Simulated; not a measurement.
Computed with an electronic-structure code, DFT PBE, scalar-relativistic, plane waves, PAW. Settings: cutoff 420 eV, Γ-centred meshes spaced at most about 0.3 Å⁻¹, and about 0.25 Å⁻¹ or finer for metals (2π included), Gaussian smearing. No spin polarisation in the final relaxations.

These are static total energies at zero pressure. All come from trial cells, and lower structures may exist.

**Question.** Which of these relaxed structures of MgTeSe3 is the lowest in energy?
A.

Space group P-6m2 (No. 187). a = 4.545 Å, b = 4.545 Å, c = 9.135 Å, α = 90.00°, β = 90.00°, γ = 120.00°
```
atom  site  symmetry       x       y       z
  Mg    1a      -6m2  0.0000  0.0000  0.0000
  Te    1f      -6m2  0.6667  0.3333  0.5000
  Se    2h       3m. 0.3333  0.6667  0.8640
  Se    1b      -6m2  0.0000  0.0000  0.5000
```

B.

Space group P4mm (No. 99). a = 5.342 Å, b = 5.342 Å, c = 6.332 Å, α = 90.00°, β = 90.00°, γ = 90.00°
| atom | site | symmetry | x | y | z |
| --- | --- | --- | --- | --- | --- |
| Mg | 1b | 4mm | 0.5000 | 0.5000 | 0.3096 |
| Te | 1a | 4mm | 0.0000 | 0.0000 | 0.5171 |
| Se | 2c | 2mm. | 0.5000 | 0.0000 | 0.3568 |
| Se | 1a | 4mm | 0.0000 | 0.0000 | 0.8977 |

C.

Space group Pm-3m (No. 221). a = 5.023 Å, b = 5.023 Å, c = 5.023 Å, α = 90.00°, β = 90.00°, γ = 90.00°
```csv
atom,site,symmetry,x,y,z
Mg,1b,m-3m,0.5000,0.5000,0.5000
Te,1a,m-3m,0.0000,0.0000,0.0000
Se,3c,4/mm.m,0.0000,0.5000,0.5000
```

D.

Space group R3m:H (No. 160). a = 7.574 Å, b = 7.574 Å, c = 11.419 Å, α = 90.00°, β = 90.00°, γ = 120.00°
| atom | site | symmetry | x | y | z |
| --- | --- | --- | --- | --- | --- |
| Mg | 3a | 3m | 0.3333 | 0.6667 | 0.5248 |
| Te | 3a | 3m | 0.3333 | 0.6667 | 0.1791 |
| Se | 9b | .m | 0.5020 | 0.0040 | 0.0692 |

**Answer.** B. It has space group P4mm (No. 99); the next, D, with space group R3m (No. 160), lies 60 meV/atom higher. Counting Se atoms around Mg and Te (those within 1.25 times the shortest such distance or 1.15 times the sum of covalent radii, 1.27 where that leaves under three; a plus sign parts nearer from farther groups), the lowest has Mg 4, Te 1+4 and the next has Mg 3, Te 3.

Weakly bound directions are ill-defined at this level, which has no dispersion term (P4mm, R3m, P-6m2), and this can change margins and order among such cells. These runs have no spin–orbit coupling, which can matter for Te. Cells relaxed within their symmetry can be saddle points. Some types were kept out of the candidates beforehand, so the set may lack a known form.

Time and hardware: 4 of the runs behind this (PBE cell relaxation; inputs of 5 atoms) took 88 s to 7.6 min of wall time each, on one thread of Intel Xeon at 2.5 GHz (Skylake/Cascade Lake). Launch command: `dft run input.yaml --threads 1 --pin off --max-ram 2560MiB --backend cpu --events-out ev --progress --plain --runs-dir out`. The hosts were shared with other jobs. The program was a development build.
